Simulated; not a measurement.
# TlCl: a single-point run

The task is a single-point run on TlCl. The structure is shown as the input types it. The cell is built on a prototype (rocksalt) and needn't be the phase found in nature.

Method: density functional or hybrid calculation with the settings of its input, plane waves (as first typed).

5 further runs of the same task are left out: 2 for a known fault of the program, 3 that didn't finish.

**1. The structure to begin with**

The structure is cubic, space group Fm-3m (No. 225). The conventional cell has a = 6.433 Å, b = 6.433 Å, c = 6.433 Å, α = 90.00°, β = 90.00°, γ = 90.00°. Tl (site symmetry m-3m) has 6 Cl at 3.22 Å as nearest neighbours. Cl (site symmetry m-3m) has 6 Tl at 3.22 Å as nearest neighbours.

Coordinates:

```
CELL_PARAMETERS angstrom
0.00000 3.21636 3.21636
3.21636 0.00000 3.21636
3.21636 3.21636 0.00000
ATOMIC_POSITIONS crystal
Tl 0.00000 0.00000 0.00000
Cl 0.50000 0.50000 0.50000
```

**2. Running it**

input.yaml

```yaml
crystal:
  lattice:
    - [0.0, 3.2163560196, 3.2163560196]
    - [3.2163560196, 0.0, 3.2163560196]
    - [3.2163560196, 3.2163560196, 0.0]
  atoms:
    - { symbol: Tl, position: [0.0, 0.0, 0.0] }
    - { symbol: Cl, position: [0.5, 0.5, 0.5] }
kpoints:
  mp_grid: { grid: [6, 6, 6] }
hamiltonian:
  xc: pbesol
scf:
  occupations: { method: fixed }
  n_extra_bands: 4
  max_iter: 71
output:
  forces: true
  stress: true
  eigenvalues: true
basis:
  ecutwfc: 40
```

Command:

```
$ dft run input.yaml --threads 4 --pin off --max-ram 3686MiB --backend cpu --events-out ev --progress --plain --runs-dir out
```

Q: Will this input give a usable result? If not, why, and what should change?

This run ends as converged, with warnings (band overlap at count, cutoff below recommended, metallic iterate). It gives a pressure of -38 GPa, which is large.

In the input, basis.ecutwfc is 40. With so few plane waves the basis is incomplete by a wide margin. The potentials' recommended cutoff is 420 eV.

To check: delete basis.ecutwfc (the default then holds).

Timing: of two timed runs behind this (inputs of 2 atoms), the shorter took 1.4 s of wall time and the longer 1.8 s, on 4 threads (processor not recorded). For example: PBEsol single point, 1.8 s. The program was a development build.
